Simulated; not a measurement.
Theory: DFT PBE, scalar-relativistic, plane waves, PAW. All cells share a 420 eV cutoff and Γ-centred k meshes spaced at most about 0.3 Å⁻¹ (about 0.25 or finer for metals, 2π included). No spin polarisation.

Temperature and zero-point effects are left out.

Compare these two cells of ZnSi2N2, each relaxed at this level.

A.

```cif
data_structure
_symmetry_space_group_name_H-M 'I4/mmm'
_symmetry_Int_Tables_number 139
_cell_length_a 2.7462
_cell_length_b 2.7462
_cell_length_c 14.8144
_cell_angle_alpha 90.000
_cell_angle_beta 90.000
_cell_angle_gamma 90.000
_cell_volume 111.73
loop_
_atom_site_label
_atom_site_type_symbol
_atom_site_symmetry_multiplicity
_atom_site_Wyckoff_symbol
_atom_site_fract_x
_atom_site_fract_y
_atom_site_fract_z
_atom_site_occupancy
Zn1 Zn 2 a 0.00000 0.00000 0.00000 1
Si1 Si 4 e 0.50000 0.50000 0.17322 1
N1 N 4 e 0.50000 0.50000 0.30558 1
```

B.

```cif
data_structure
_symmetry_space_group_name_H-M 'P4_2/mmc'
_symmetry_Int_Tables_number 131
_cell_length_a 5.2779
_cell_length_b 5.2779
_cell_length_c 4.1432
_cell_angle_alpha 90.000
_cell_angle_beta 90.000
_cell_angle_gamma 90.000
_cell_volume 115.42
loop_
_atom_site_label
_atom_site_type_symbol
_atom_site_symmetry_multiplicity
_atom_site_Wyckoff_symbol
_atom_site_fract_x
_atom_site_fract_y
_atom_site_fract_z
_atom_site_occupancy
Zn1 Zn 2 e 0.00000 0.00000 0.75000 1
Si1 Si 4 m 0.24161 0.50000 0.00000 1
N1 N 4 k 0.50000 0.26077 0.00000 1
```

Problem. Which would you expect to be lower, and how large is the difference?

Solution. A is lower, by 45 meV/atom. A has space group I4/mmm (No. 139), 11.2 Å³/atom and no gap on its mesh; B has space group P4_2/mmc (No. 131), 11.5 Å³/atom and no gap. Counting N atoms around Si and Zn (those within 1.25 times the shortest such distance or 1.15 times the sum of covalent radii; a plus sign parts nearer from farther groups; the shortest distance is added where it is long for a bond), A has Zn 2 from 2.9 Å, Si 5 and B has Zn 8 from 3.2 Å, Si 2+2. B holds Si–Si pairs (shortest 2.55 Å); in A the shortest Si–Si distance is 2.75 Å, near bonding range too. The denser one is the lower, and pressure would at first widen the difference. Even the lower one lies +0.16 eV/atom against the reference forms of the elements (uncorrected), so neither is stable at this level. In A, around Zn lie 4 Zn at 2.75 Å, 2 N at 2.88 Å and 8 Si at 3.22 Å; around Si lie 5 N at 1.96–1.97 Å, 4 Si at 2.75 Å, 4 Si at 2.99 Å and 4 Zn at 3.22 Å; N has 5 Si at 1.96–1.97 Å, 4 N at 2.55 Å, 4 N at 2.75 Å and 1 Zn at 2.88 Å. In B, Zn has 2 Zn at 2.07 Å; Si has 2 N at 1.86 Å, 2 N at 2.07 Å and 1 Si at 2.55 Å; around N lie 2 Si at 1.86 Å and 2 Si at 2.07 Å. Both come from invented guesses. The lowest form computed isn't among them: it has space group P-3m1 (No. 164), 13.9 Å³/atom and lies 0.48 eV/atom below the best shown.

Cells relaxed within their symmetry can be saddle points. Some types were kept out of the candidates beforehand, so the set may lack a known form.
